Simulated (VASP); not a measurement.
# Si4W (P6/mmm) in VASP: settings compared

Aim: see how the results for Si4W move with the level of theory and the settings. Levels: PBE, RPBE. Tasks: relaxation of cell and atoms, relaxation of the atoms.

All numbers are computed with VASP 6.6.1; they aren't measurements. Logs are shortened: lines on timing, memory, paths and dates and some standing lists are left out, and cuts for length are marked.

### 1 Starting point

Symmetry: P6/mmm, No. 191, hexagonal system. Conventional cell: a = 4.454 Å, b = 4.454 Å, c = 4.531 Å, α = 90.00°, β = 90.00°, γ = 120.00°. Around Si (site symmetry 3m) lie 1 Si at 1.65 Å. W (site symmetry 6/mmm) has 12 Si at 2.70 Å as nearest neighbours.

The cell was built by a generator and needn't be a form met in nature.

### 2 Relaxation of cell and atoms, PBE

Input file INCAR:

```
ALGO     = Normal         # electronic algorithm
EDIFF    = 1E-7           # SCF threshold, eV
EDIFFG   = -0.005         # ionic threshold
ENCUT    = 600            # plane-wave cutoff, eV
GGA      = PE             # functional
IBRION   = 2              # ionic algorithm
ISIF     = 3              # what is computed and relaxed
ISMEAR   = 0              # smearing method
LASPH    = T              # aspherical terms in the spheres
LCHARG   = F              # write CHGCAR
LREAL    = F              # projectors in reciprocal space
LWAVE    = F              # write WAVECAR
NELM     = 80             # most SCF steps
NSW      = 60             # ionic steps
PREC     = Accurate       # precision mode
SIGMA    = 0.05           # smearing width, eV
```

Input file KPOINTS:

```
k-points
0
Gamma
  7 7 6
```

Input file POSCAR:

```
Si4W
1.0
    4.4539752800      0.0000000000      0.0000000000
   -2.2269876400      3.8572557400      0.0000000000
    0.0000000000      0.0000000000      4.5313977100
Si W
4 1
Direct
    0.3333333300      0.6666666700      0.8179659200
    0.3333333300      0.6666666700      0.1820340800
    0.6666666700      0.3333333300      0.1820340800
    0.6666666700      0.3333333300      0.8179659200
    0.0000000000      0.0000000000      0.0000000000
```

Potentials or basis: VASP PAW PBE potentials, release 64 (Si, W_sv).

Started as:

```bash
cat potpaw_PBE.64/Si/POTCAR potpaw_PBE.64/W_sv/POTCAR > POTCAR
mpirun -np 1 vasp_std > vasp.out
```

OUTCAR:

```text
EDIFF = 1E-7
   EDIFFG = -0.005
   ENCUT = 600
   GGA = PE
   IBRION = 2
   ISIF = 3
   ISMEAR = 0
   LASPH = T
   LREAL = F
   NELM = 80
   NSW = 60
   PREC = Accurate

 ion  position               nearest neighbor table
   1  0.333  0.667  0.818-   2 1.65   4 2.57   4 2.57   4 2.57   5 2.70   5 2.70   5 2.70   2 2.88
                             3 3.06   3 3.06   3 3.06
   2  0.333  0.667  0.182-   1 1.65   3 2.57   3 2.57   3 2.57   5 2.70   5 2.70   5 2.70   1 2.88
                             4 3.06   4 3.06   4 3.06
   3  0.667  0.333  0.182-   4 1.65   2 2.57   2 2.57   2 2.57   5 2.70   5 2.70   5 2.70   4 2.88
                             1 3.06   1 3.06   1 3.06
   4  0.667  0.333  0.818-   3 1.65   1 2.57   1 2.57   1 2.57   5 2.70   5 2.70   5 2.70   3 2.88
                             2 3.06   2 3.06   2 3.06
   5  0.000  0.000  0.000-   1 2.70   2 2.70   3 2.70   4 2.70   1 2.70   2 2.70   3 2.70   4 2.70
                             3 2.70   4 2.70   1 2.70   2 2.70

  LATTYP: Found a hexagonal cell.
 ALAT       =     4.4539752800
 C/A-ratio  =     1.0173827705

  Lattice vectors:

 A1 = (   4.4539752800,   0.0000000000,   0.0000000000)
 A2 = (  -2.2269876400,   3.8572557400,   0.0000000000)
 A3 = (   0.0000000000,   0.0000000000,   4.5313977100)

Analysis of symmetry for initial positions (statically):
=====================================================================
 Subroutine PRICEL returns:
 Original cell was already a primitive cell.

 Routine SETGRP: Setting up the symmetry group for a
 hexagonal supercell.

 Subroutine GETGRP returns: Found 24 space group operations
 (whereof 24 operations were pure point group operations)
 out of a pool of 24 trial point group operations.

The static configuration has the point symmetry D_6h.

Analysis of symmetry for dynamics (positions and initial velocities):
=====================================================================
 Subroutine PRICEL returns:
 Original cell was already a primitive cell.

 Routine SETGRP: Setting up the symmetry group for a
 hexagonal supercell.

 Subroutine GETGRP returns: Found 24 space group operations
 (whereof 24 operations were pure point group operations)
 out of a pool of 24 trial point group operations.

The dynamic configuration has the point symmetry D_6h.

 Subroutine INISYM returns: Found 24 space group operations
 (whereof 24 operations are pure point group operations),
[... 96 lines left out ...]
   ISPIN  =      1    spin polarized calculation?
   LNONCOLLINEAR =      F non collinear calculations
   LSORBIT =      F    spin-orbit coupling
   LASPH  =      T    aspherical Exc in radial PAW
   ENCUT  =  600.0 eV  44.10 Ry    6.64 a.u.   8.90  8.90  9.05*2*pi/ulx,y,z
   NELM   =     80;   NELMIN=  2; NELMDL= -5     # of ELM steps
   EDIFF  = 0.1E-06   stopping-criterion for ELM
   LREAL  =      F    real-space projection
   EDIFFG = -.5E-02   stopping-criterion for IOM
   NSW    =     60    number of steps for IOM
   IBRION =      2    ionic relax: 0-MD 1-quasi-New 2-CG
   NFREE  =      1    steps in history (QN), initial steepest desc. (CG)
   ISIF   =      3    stress and relaxation
   ISYM   =      2    0-nonsym 1-usesym 2-fastsym
   POTIM  = 0.5000    time-step for ionic-motion
   TEBEG  =    0.0;   TEEND  =   0.0 temperature during run
   PSTRESS=    0.0 pullay stress
   NELECT =      30.0000    total number of electrons
   NUPDOWN=      -1.0000    fix difference up-down
   EMIN   =  10.00;   EMAX   =-10.00  energy-range for DOS
   EFERMI =   0.00;   METHOD = LEGACY
   ISMEAR =     0;   SIGMA  =   0.05  broadening in eV -4-tet -1-fermi 0-gaus
   EFERMI_NEDOS =   21; number of points for ismear=-14 and -15
   IALGO  =     38    algorithm
   IMIX   =      4    mixing-type and parameters
     AMIX     =   0.40;   BMIX     =  1.00
     AMIX_MAG =   1.60;   BMIX_MAG =  1.00
  volume/ion in A,a.u.               =      15.57       105.07
  Fermi-wavevector in a.u.,A,eV,Ry     =   1.191322  2.251272 19.310038  1.419248
  Thomas-Fermi vector in A             =   2.327386
   LORBIT       =      0    0 simple, 1 ext, 2 COOP (PROOUT), +10 PAW based schemes
   GGA     = PE    functional components
   LHFCALC =     F    Hartree Fock is set to
   AEXX    =    0.0000 exact exchange contribution
   IVDW    =     0    specifies the selected vdW correction
   LEPSILON=     F    determine dielectric tensor
   LRPA    =     F    only Hartree local field effects (RPA)
 conjugate gradient relaxation of ions
 non-spin polarized calculation
 Gauss-broadening in eV      SIGMA  =   0.05
  energy-cutoff  :      600.00
  volume of cell :       77.85
 maximum number of plane-waves:      2616
 NGX is ok and might be reduce to    36
   NGX = 17   NGY = 17   NGZ = 19

--------------------------------------- Ionic step        1  -------------------------------------------

 number of electron      30.0000000 magnetization

 Free energy of the ion-electron system (eV)
  ---------------------------------------------------
  ext. energy  EPLUGINS =         0.00000000
  ---------------------------------------------------
  free energy    TOTEN  =       -20.72017217 eV

  energy without entropy =      -20.71616944  energy(sigma->0) =      -20.71817081

------------------------ aborting loop because EDIFF is reached ----------------------------------------

  FORCE on cell =-STRESS in cart. coord.  units (eV):
  Direction    XX          YY          ZZ          XY          YZ          ZX
  --------------------------------------------------------------------------------------
  -------------------------------------------------------------------------------------
  Total       -1.0981544     -1.0981544     81.8345055      0.0000000      0.0000000      0.0000000
  in kB      -22.6003712    -22.6003712   1684.1804727      0.0000000      0.0000000      0.0000000
  external PRESSURE =     546.3265768 kB  Pullay stress =       0.0000000 kB
[... 1173 lines left out ...]
     18       9.9626      0.00000
     19      10.5041      0.00000

 [... further k-points ...]

[... ionic steps 4 to 30 ...]

--------------------------------------- Ionic step       31  -------------------------------------------

 number of electron      30.0000003 magnetization

------------------------ aborting loop because EDIFF is reached ----------------------------------------
[... 73 lines left out ...]
--------------------------------------- Ionic step       33  -------------------------------------------

 number of electron      30.0000003 magnetization

 Free energy of the ion-electron system (eV)
  ---------------------------------------------------
  ext. energy  EPLUGINS =         0.00000000
  ---------------------------------------------------
  free energy    TOTEN  =       -33.10550717 eV

  energy without entropy =      -33.10104837  energy(sigma->0) =      -33.10327777

 E-fermi :   9.4894     XC(G=0): -11.3662

 val. band max:        9.4817070572   @ k =   0.1429   0.1429   0.0000
 cond. band min:       9.4962177772   @ k =   0.0000   0.0000   0.0000
 fundamental gap:      0.0145107200
 Fermi energy:         9.4894007219
[... 560 lines left out ...]
  FREE ENERGIE OF THE ION-ELECTRON SYSTEM (eV)
  ---------------------------------------------------
  free  energy   TOTEN  =       -33.1055071672 eV

  energy  without entropy=      -33.1010483729  energy(sigma->0) =      -33.10327777

 reached required accuracy - stopping structural energy minimisation
```

Run time: 22 min. Hardware: 1 thread of Intel Xeon Platinum 8375C at 2.90GHz (Ice Lake), shared host; peak memory 0.25 GiB.

Results:

```
Free energy                            : -33.1055 eV
Relaxed volume                         : 15.33 Å³/atom
Relaxed cell                           : a = 4.241 Å, b = 4.241 Å, c = 4.919 Å, α = 90.00°, β = 90.00°, γ = 120.00°
Space group after relaxing (to 0.05 Å) : P6/mmm (No. 191)
Energy gained by relaxing              : 2477.1 meV/atom
Ionic steps                            : 33
Pressure after relaxing                : 0.0 GPa
Largest force after relaxing           : 0.005 eV/Å
Band gap on the k mesh                 : none (metal or under the smearing width)
```

Forces on the atoms (eV/Å):
```
Si   0.000  0.000  0.005
Si   0.000  0.000 -0.005
Si   0.000  0.000 -0.005
Si   0.000  0.000  0.005
W    0.000  0.000  0.000
```

Step by step:
```csv
step,energy change (eV),largest force (eV/Å),pressure (GPa),volume (Å³)
1,0.0000,26.6595,54.63,77.85
2,448.2900,702.3388,286.63,136.38
3,-2.7990,20.1491,24.96,81.61
4,-3.6182,18.8981,23.56,80.77
5,-4.8736,17.0227,21.74,79.31
6,-5.4391,16.0804,21.03,78.58
7,-5.7060,15.6163,20.75,78.21
8,-5.8355,15.3892,20.63,78.03
9,-5.8994,15.2777,20.58,77.94
10,-5.9311,15.2228,20.55,77.90
11,-5.9468,15.1955,20.54,77.87
12,-5.9547,15.1820,20.53,77.86
13,-5.9587,15.1752,20.53,77.86
14,-5.9606,15.1719,20.53,77.85
15,-5.9616,15.1702,20.53,77.85
16,-5.9621,15.1694,20.53,77.85
17,-5.9623,15.1690,20.53,77.85
18,-5.9625,15.1687,20.53,77.85
19,-5.9625,15.1686,20.53,77.85
20,-9.2386,3.6869,18.61,92.73
21,-9.7379,2.8005,13.62,91.66
22,-10.0849,2.2182,9.83,90.77
23,-11.7320,1.0963,-6.25,84.86
24,-12.1952,0.2116,-7.92,81.49
25,-12.2000,0.1074,-8.21,81.99
26,-12.2021,0.0016,-8.14,81.80
27,-12.3480,0.4629,3.14,75.45
28,-12.3612,0.3364,0.34,76.76
29,-12.3769,0.2212,0.14,76.71
30,-12.3808,0.1738,-0.11,76.59
31,-12.3853,0.0037,-0.01,76.64
32,-12.3853,0.0115,-0.01,76.64
33,-12.3853,0.0048,0.02,76.63
```

Final structure:
```yaml
crystal:
  lattice:
    - [4.24129, 0.00000, 0.00000]
    - [-2.12065, 3.67307, 0.00000]
    - [0.00000, 0.00000, 4.91892]
  atoms:
    - { symbol: Si, position: [0.33333, 0.66667, 0.74676] }
    - { symbol: Si, position: [0.33333, 0.66667, 0.25324] }
    - { symbol: Si, position: [0.66667, 0.33333, 0.25324] }
    - { symbol: Si, position: [0.66667, 0.33333, 0.74676] }
    - { symbol: W, position: [0.00000, 0.00000, 0.00000] }
```

Levels at points of the mesh, in eV from the Fermi level:
```csv
k point,band 12,band 13,band 14,band 15,band 16,band 17,band 18,band 19
"(0.00, 0.00, 0.00)",-1.79,-0.44,-0.38,-0.38,-0.28,-0.28,0.01,1.02
"(0.00, 0.00, 0.50)",-2.67,-2.36,-2.36,-2.18,-0.55,0.93,0.93,3.10
```

### 3 Relaxation of the atoms, RPBE

Input file INCAR:

```
PREC = Accurate ; ENCUT = 520
EDIFF = 1E-6 ; ISMEAR = 0
SIGMA = 0.05 ; LREAL = F
LASPH = T ; NELM = 60
ALGO = Normal ; ISIF = 2
LWAVE = F ; LCHARG = F
GGA = RP ; IBRION = 2
NSW = 60 ; EDIFFG = -0.01
```

Input file KPOINTS:

```
Automatic mesh
0
Gamma
  7 7 6
```

POSCAR is that of step 2.

Potentials or basis: VASP PAW PBE potentials, release 64 (Si, W_sv).

Started as:

```bash
cat potpaw_PBE.64/Si/POTCAR potpaw_PBE.64/W_sv/POTCAR > POTCAR
mpirun -np 1 vasp_std > vasp.out
```

OUTCAR:

```text
PREC = Accurate
   ENCUT = 520
   EDIFF = 1E-6
   ISMEAR = 0
   LREAL = F
   LASPH = T
   NELM = 60
   ISIF = 2
   GGA = RP
   IBRION = 2
   NSW = 60
   EDIFFG = -0.01

 ion  position               nearest neighbor table
   1  0.333  0.667  0.818-   2 1.65   4 2.57   4 2.57   4 2.57   5 2.70   5 2.70   5 2.70   2 2.88
                             3 3.06   3 3.06   3 3.06
   2  0.333  0.667  0.182-   1 1.65   3 2.57   3 2.57   3 2.57   5 2.70   5 2.70   5 2.70   1 2.88
                             4 3.06   4 3.06   4 3.06
   3  0.667  0.333  0.182-   4 1.65   2 2.57   2 2.57   2 2.57   5 2.70   5 2.70   5 2.70   4 2.88
                             1 3.06   1 3.06   1 3.06
   4  0.667  0.333  0.818-   3 1.65   1 2.57   1 2.57   1 2.57   5 2.70   5 2.70   5 2.70   3 2.88
                             2 3.06   2 3.06   2 3.06
   5  0.000  0.000  0.000-   1 2.70   2 2.70   3 2.70   4 2.70   1 2.70   2 2.70   3 2.70   4 2.70
                             3 2.70   4 2.70   1 2.70   2 2.70

  LATTYP: Found a hexagonal cell.
[... 395 lines left out ...]
  ---------------------------------------------------
  free energy    TOTEN  =       -30.76155068 eV

  energy without entropy =      -30.75632018  energy(sigma->0) =      -30.75893543

 E-fermi :   9.2622     XC(G=0): -11.2755

 val. band max:        9.2464368661   @ k =   0.2857   0.1429   0.3333
 cond. band min:       9.2703917722   @ k =   0.2857   0.2857   0.3333
 fundamental gap:      0.0239549061
 Fermi energy:         9.2622238017

 k-point     1 :       0.0000    0.0000    0.0000
  band No.  band energies     occupation
      1     -64.7576      2.00000
      2     -28.9678      2.00000
      3     -28.9234      2.00000
      4     -28.9234      2.00000
      5      -4.2427      2.00000
      6       2.4784      2.00000
[... 505 lines left out ...]
      6      -0.6285      2.00000
[... 11 lines left out ...]
     18      11.8114      0.00000
     19      12.3662      0.00000

 [... further k-points ...]
[... 5 lines left out ...]
  --------------------------------------------------------------------------------------
  -------------------------------------------------------------------------------------
  Total       -4.6486609     -4.6486609     12.8026635      0.0000000      0.0000000      0.0000000
  in kB      -95.6709374    -95.6709373    263.4829377      0.0000000      0.0000000      0.0000000
  external PRESSURE =      24.0470210 kB  Pullay stress =       0.0000000 kB
[... 20 lines left out ...]
  FREE ENERGIE OF THE ION-ELECTRON SYSTEM (eV)
  ---------------------------------------------------
  free  energy   TOTEN  =       -30.7615506819 eV

  energy  without entropy=      -30.7563201840  energy(sigma->0) =      -30.75893543

 reached required accuracy - stopping structural energy minimisation
```

CONTCAR:

```text
Si4W
   1.00000000000000
     4.4539752799999999    0.0000000000000000    0.0000000000000000
    -2.2269876399999999    3.8572557399999998    0.0000000000000000
     0.0000000000000000    0.0000000000000000    4.5313977100000002
  Si              W
     4     1
Direct
     0.3333333300000021    0.6666666699999979    0.7513887855566577
     0.3333333300000021    0.6666666699999979    0.2486112144433424
     0.6666666699999979    0.3333333300000021    0.2486112144433424
     0.6666666699999979    0.3333333300000021    0.7513887855566577
     0.0000000000000000    0.0000000000000000    0.0000000000000000

  0.00000000E+00  0.00000000E+00  0.00000000E+00
  0.00000000E+00  0.00000000E+00  0.00000000E+00
  0.00000000E+00  0.00000000E+00  0.00000000E+00
  0.00000000E+00  0.00000000E+00  0.00000000E+00
  0.00000000E+00  0.00000000E+00  0.00000000E+00
```

It took 7.5 min on 1 thread of Intel Xeon Platinum 8375C at 2.90GHz (Ice Lake), shared host; peak memory 0.23 GiB.

Results:

```yaml
Free_energy: -30.7616 eV
Energy_gained_by_relaxing: 2387.5 meV/atom
Ionic_steps: 12
Pressure_after_relaxing: 2.4 GPa
Band_gap_on_the_k_mesh: none (metal or under the smearing width)
```

Stress tensor (GPa, compression positive):
```
-9.57  0.00  0.00
 0.00 -9.57  0.00
 0.00  0.00 26.35
```

The path:
```csv
step,energy change (eV),largest force (eV/Å),pressure (GPa)
1,0.0000,26.9746,56.70
2,1223.5004,2874.6286,1020.07
3,-1.2507,24.7480,52.16
4,-2.2976,22.8470,48.23
5,-9.7822,7.9267,15.80
6,19.5885,59.6618,98.91
7,-11.3368,3.8228,6.95
8,-11.8941,1.0311,3.03
9,-11.9376,0.0159,2.40
10,-11.9346,0.2680,2.29
11,-11.9350,0.2527,2.51
12,-11.9376,0.0001,2.40
```

Final structure:
```
Si W
1.0
     4.45398    0.00000    0.00000
    -2.22699    3.85726    0.00000
     0.00000    0.00000    4.53140
Si W
4 1
Direct
  0.33333 0.66667 0.75139
  0.33333 0.66667 0.24861
  0.66667 0.33333 0.24861
  0.66667 0.33333 0.75139
  0.00000 0.00000 0.00000
```

Levels at points of the mesh, in eV from the Fermi level:
| k point | band 11 | band 12 | band 13 | band 14 | band 15 | band 16 | band 17 | band 18 | band 19 |
| --- | --- | --- | --- | --- | --- | --- | --- | --- | --- |
| (0.00, 0.00, 0.00) | -1.45 | -1.28 | -1.28 | -0.87 | -0.87 | -0.11 | 0.78 | 0.78 | 1.18 |
| (0.00, 0.00, 0.50) | -2.56 | -2.56 | -2.19 | -2.19 | -0.78 | 0.53 | 0.53 | 1.35 | 3.96 |

Caveat: the PAW data sets were made with another functional, which shifts forces and pressure a little. Spin-orbit coupling is left out, which matters for the levels of W.

### 4 The reference run

An earlier run on the cell as given: functional PBE; potentials or basis VASP PAW PBE potentials, release 64 (Si, W_sv); cutoff 520 eV; k mesh 7 × 7 × 6; occupations fermi-dirac, width 0.05 eV; no spin polarisation.

* Pressure: 54.6 GPa
* Largest force: 26.676 eV/Å
* Band gap on the k mesh: none (metal or under the smearing width)

### 5 Summary

```csv
task,level,cell,cutoff (eV),smearing,gap on the mesh (eV),pressure (GPa)
relaxation of cell and atoms,PBE,relaxed,600,gaussian 0.05 eV,none,0.0
relaxation of the atoms,RPBE,atoms relaxed,520,gaussian 0.05 eV,none,2.4
single point,PBE,as given,520,fermi-dirac 0.05 eV,none,54.6
```

Alike in all rows: potentials or basis VASP PAW PBE potentials, release 64 (Si, W_sv); no spin polarisation; k mesh 7 × 7 × 6.

Caveats: the PAW data sets were made with another functional, which shifts forces and pressure a little (some runs); the pressure on the cell as given is tens of GPa (some runs); forces of over 1 eV/Å show positions far from the minimum, so gaps and moduli don't describe the material at rest (some runs).

Absolute energies hang on the potentials; compare differences alone.
